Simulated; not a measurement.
input.yaml

```yaml
crystal:
  lattice:
    - [4.2931116797, -2.1343675665, 0.0]
    - [4.2931116797, 2.1343675665, 0.0]
    - [0.0, 0.0, 8.7329380296]
  atoms:
    - { symbol: Br, position: [0.8591892655, 0.1408107345, 0.1182799109] }
    - { symbol: Br, position: [0.6408107345, 0.3591892655, 0.6182799109] }
    - { symbol: Br, position: [0.1408107345, 0.8591892655, 0.8817200891] }
    - { symbol: Br, position: [0.3591892655, 0.6408107345, 0.3817200891] }
hamiltonian:
  xc: pbe0
  pseudopotentials:
    kind: paw
    paw:
      Br: "pseudopotentials/Br.paw"
basis:
  ecutwfc: 420
  fft_grid_basis: typed
kpoints:
  mp_grid: { grid: [4, 4, 2], shift: [0, 0, 0] }
magnetization:
  spin_polarized: false
scf:
  occupations: { method: fermi_dirac, width: 0.1 }
```

Terminal output

```
Engine: dft, x86_64-unknown-linux-gnu
Pseudopotentials: kind: paw
Pseudopotential: Br, paw, valence charge 7, recommended cutoff 420 eV (normal) 
Functional definition: PBE0
  parameter a = 0.25
  parameter kappa = 0.804
  parameter beta = 0.06672455060314922
  exchange = (1 - a)*pbe_x(kappa = kappa, mu = beta*pi^2/3) + a*exact_x
  correlation = pbe_c(beta = beta)
Crystal: 4 atoms, lattice volume = 160.041 Å³
Basis set: ecut = 420 eV, 3097 PW (Γ)
Bands: 18, of which v1, the nominal top of the filled ones, is band 14 counted from 1 (13 counted from 0)
Symmetry: 8 space group operations
Space group: Cmce (ITA 64), of the structure as read, at distance tolerance 5.4e-5 Å
k-points: 14 of 32
Non-local potential: Br, projectors of the file, l = 0: 2, l = 1: 2, l = 2: 2
PAW form: soft (Blöchl's): semilocal exchange-correlation on the pseudo side does not see the compensation charge
PAW frozen core: Br, regenerated for the run's functional, and the local potential with it (the file was generated under x = pbe(κ = 0.804, μ = 0.2195149727645171), c = pbe(β = 0.06672455060314922))
PAW one-centre angular grid: Br, 110 points (default); XC on 64 Gauss nodes
Initial density: superposition of atomic densities (neutral atoms: chi_scale 0, normalization atom), corrected by the library's trained network
Initial wavefunctions: pseudopotential atomic-orbital guess
Functional: x = pbe(κ = 0.804, μ = 0.2195149727645171), c = pbe(β = 0.06672455060314922), warm-up for x = 0.75 pbe(κ = 0.804, μ = 0.2195149727645171) + 0.25 exact, c = pbe(β = 0.06672455060314922)
SCF iter   1: F=—  HF=-11132.721829 eV  |F-HF|=—  |Δ(HF+E_count)|=         —  Δρ=1.41e-3  dr2=3.54e-3  ethr=1.77e-3  ⟨swp⟩=11.6  Hψ=1189  notcnv=0
iter 2 solved again at ethr=8.86e-7 eV; its pass at ethr=1.26e-5 eV (dr2=2.48e-4 eV) is discarded
SCF iter   2: F=—  HF=-11132.722021 eV  |F-HF|=—  |Δ(HF+E_count)|=   1.92e-4  Δρ=5.28e-4  dr2=2.52e-4  ethr=8.86e-7  ⟨swp⟩=2.3  Hψ=1123  notcnv=0
SCF iter   3: F=-11132.722345 eV  HF=-11132.722297 eV  |F-HF|=4.83e-5  |Δ(HF+E_count)|=   2.76e-4  Δρ=1.76e-4  dr2=2.42e-5  ethr=8.86e-7  ⟨swp⟩=3.0  Hψ=664  notcnv=0
SCF 1 stopped early in 3 iterations: F = -11132.722345 eV  dr2 = 2.42e-5
Initial density: handed on by an earlier stage of this run
Initial wavefunctions: those handed on with the density
Functional: x = 0.75 pbe(κ = 0.804, μ = 0.2195149727645171) + 0.25 exact, c = pbe(β = 0.06672455060314922)
Frozen-core exchange: fock
SCF iter   1: F=—  HF=-11139.342434 eV  |F-HF|=—  |Δ(HF+E_count)|=         —  Δρ=4.52e-3  dr2=2.04e-2  ethr=8.64e-7  ⟨swp⟩=9.1  Hψ=1341  notcnv=0
SCF iter   2: F=—  HF=-11139.335181 eV  |F-HF|=—  |Δ(HF+E_count)|=   7.25e-3  Δρ=1.90e-3  dr2=9.45e-3  ethr=8.64e-7  ⟨swp⟩=4.0  Hψ=805  notcnv=0
SCF iter   3: F=—  HF=-11139.361745 eV  |F-HF|=—  |Δ(HF+E_count)|=   2.66e-2  Δρ=1.07e-3  dr2=1.49e-3  ethr=8.64e-7  ⟨swp⟩=4.0  Hψ=741  notcnv=0
SCF iter   4: F=—  HF=-11139.362817 eV  |F-HF|=—  |Δ(HF+E_count)|=   1.07e-3  Δρ=3.27e-4  dr2=1.21e-4  ethr=8.64e-7  ⟨swp⟩=3.0  Hψ=615  notcnv=0
SCF iter   5: F=-11139.362784 eV  HF=-11139.362785 eV  |F-HF|=5.81e-7  |Δ(HF+E_count)|=   3.21e-5  Δρ=6.80e-5  dr2=1.99e-5  ethr=3.74e-7  ⟨swp⟩=2.0  Hψ=448  notcnv=0
SCF 2 stopped early in 5 iterations: F = -11139.362784 eV  dr2 = 1.99e-5
hybrid outer 1: dexx = +3.861e-2 eV, tail = 7.49e-5 eV
Frozen-core exchange: fock
SCF iter   1: F=—  HF=-11139.364030 eV  |F-HF|=—  |Δ(HF+E_count)|=         —  Δρ=5.64e-5  dr2=4.18e-6  ethr=1.34e-6  ⟨swp⟩=6.1  Hψ=662  notcnv=0
SCF iter   2: F=—  HF=-11139.364035 eV  |F-HF|=—  |Δ(HF+E_count)|=   5.03e-6  Δρ=2.77e-5  dr2=6.22e-7  ethr=1.09e-8  ⟨swp⟩=3.7  Hψ=663  notcnv=0  defer=1
SCF iter   3: F=-11139.364036 eV  HF=-11139.364036 eV  |F-HF|=1.51e-8  |Δ(HF+E_count)|=   1.20e-7  Δρ=1.00e-5  dr2=6.94e-8  ethr=1.98e-9  ⟨swp⟩=2.6  Hψ=472  notcnv=0  defer=10
SCF 3 converged in 3 iterations: F = -11139.364036 eV  dr2 = 6.94e-8
hybrid outer 2: dexx = +6.584e-6 eV, tail = 1.81e-7 eV, Δε = 2.97e-3 eV (about 1.40e-4 eV left of the loop's levels)
hybrid SCF converged: 2 outer / 8 inner (+3 warm-up), last move |dexx| = 6.58e-6 eV, tail = 1.81e-7 eV
Stability not checked: this state was not tested for a lower state beside it, because the functional holds exact exchange (a hybrid, or Hartree-Fock), whose exchange loop this test does not read (fock_operator; see scf.lower_state_search)
Free energy (F): -11139.364036 eV
Frozen-core exchange: fock
Harris-Foulkes:  -11139.364036 eV  (|F-HF|=1.51e-8)
Internal energy: -11139.364036 eV  (E = F + TS)
E sigma→0 (E₀):  -11139.364036 eV
Entropy (-TS):   -0.000000 eV (-0.000 meV/atom)
Fermi energy:    0.770626 eV
--- Per-component energies (eV) ---
  E_band       = -190.860618
  E_kinetic    = 522.525288
  E_local      = -1112.956781  (includes V_loc(G=0)·N_el)
  E_nonlocal   = 279.562161
  E_hartree    = 309.032264
  E_xc         = -803.552954
  E_vxc        = -313.217909  (∫ρ·V_xc dr)
  E_exx        = -62.941677  (= α·E_x^exact, valence–valence)
  E_paw        = -9178.041315  (= ΣΔE_a)
  E_vpaw       = -58.956009  (= ΣTr[D̂ρ^β])
  E_aug_tail   = 0.000000  (compensation charges beyond the density's cutoff)
  E_ewald      = -1091.610794
  E_core_change = -1.380228  (= ΣΔE_core)
  E_smearing   = -0.000000  (= −TS)
  E_closure    = -0.000000  (closes the sum)
  Σ components = -11139.364036   (vs F -11139.364036, Δ=1.82e-12)
--- Band table (eV; the first three rows and the last of 14) ---
  k-point 0: bands = ["-17.7780", "-17.1788", "-15.3982", "-14.2857", "-5.8400", "-4.4316", "-3.5054", "-3.2334", "-2.9034", "-2.8230", "-2.1741", "-1.7692", "-1.2557", "-0.9532", "2.3319", "3.3594"]
  k-point 1: bands = ["-17.5314", "-17.5314", "-14.8027", "-14.8027", "-5.2406", "-5.2406", "-3.2665", "-3.2665", "-2.7648", "-2.7648", "-1.8912", "-1.8912", "-1.3000", "-1.3000", "2.6987", "2.6987"]
  k-point 2: bands = ["-17.6230", "-17.1863", "-15.2625", "-14.4906", "-5.8994", "-5.0890", "-3.5769", "-3.4985", "-3.3324", "-3.0341", "-1.7717", "-1.7189", "-1.2373", "-1.2113", "2.6266", "3.2604"]
  k-point 13: bands = ["-17.4922", "-17.4922", "-14.7816", "-14.7816", "-5.2304", "-5.2304", "-3.9537", "-3.9537", "-2.8196", "-2.8196", "-1.9165", "-1.9165", "-1.5830", "-1.5830", "2.7192", "2.7192"]
  guard bands above this table: 2 of the run's 18 bands. The solve was not asked for them (output.publish_guard_bands: true or output.eigenvalues: true publishes all)
```

The run behind this (4 atoms in its input) took 10 s of wall time on 4 threads (processor not recorded). The program was a development build.
